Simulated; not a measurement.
**Calculated XPS core lines for AlBiO3**

Cell: a COD entry, its atoms then relaxed with PBE in this cell, repeated to a supercell; a hole's nearest image is 7.6 Å away.

Space group R3c:H (No. 161); a = 5.3755, c = 13.3933 Å, γ = 120.00°.

```
site  Wyckoff  site symmetry       x       y       z
 Al1       6a             3.  0.0000  0.0000  0.2212
 Bi9       6a             3.  0.0000  0.0000  0.9941
 O17      18b              1  0.8839  0.6767  0.6271
```

One atom of each set is listed; the run and its k-mesh use a cell of 40 atoms with edges of 7.65, 7.65, 7.65 Å.

Level of theory: DFT, PBE, plane waves and PAW, scalar-relativistic, 420 eV cutoff, Γ-centred 3×3×3 k-points, fixed occupations.

Each value is a total-energy difference between the cell with one core hole and the ground state (ΔSCF), counted from the top of the valence band. The cell with the hole is spin-polarised, as the shell with the hole is left with one unpaired spin. The periodic images are corrected with the calculated ε∞ = 6.11, 6.11, 5.80.

Task: Give the Al 2p, Bi 4f, O 1s lines of each distinct site.

Result: 

```json
{"line": "Al 2p", "atom": "1", "first shell": "6 O at 1.89–1.98 Å", "E_B (eV)": "72.3", "j = l + ½ / j = l − ½ (eV)": "72.1 / 72.6"}
{"line": "Bi 4f", "atom": "9", "first shell": "6 O at 2.34–2.48 Å", "E_B (eV)": "157.8", "j = l + ½ / j = l − ½ (eV)": "155.5 / 160.8"}
{"line": "O 1s", "atom": "17", "first shell": "2 Al at 1.89–1.98 Å, 2 Bi at 2.34–2.48 Å; also 2 Bi at 2.97–3.13 Å", "E_B (eV)": "527.5", "j = l + ½ / j = l − ½ (eV)": "–"}
```

For p, d and f shells E_B is the weighted mean of the two lines, whose splitting comes from the free atom's Dirac orbitals.

Absolute PBE values can be off by an eV or more, and the 3d and 4f lines of heavy atoms by several eV. Multiplets, satellites and widths aren't calculated.

Cost: the run behind this (40 atoms in its input) took 18 min on one thread of Arm Neoverse V1. The command was `dft run input.yaml --threads 1 --pin off --max-ram 3072MiB --backend cpu --events-out ev --progress --plain --runs-dir out`. The host was shared with other jobs. The program was a development build.
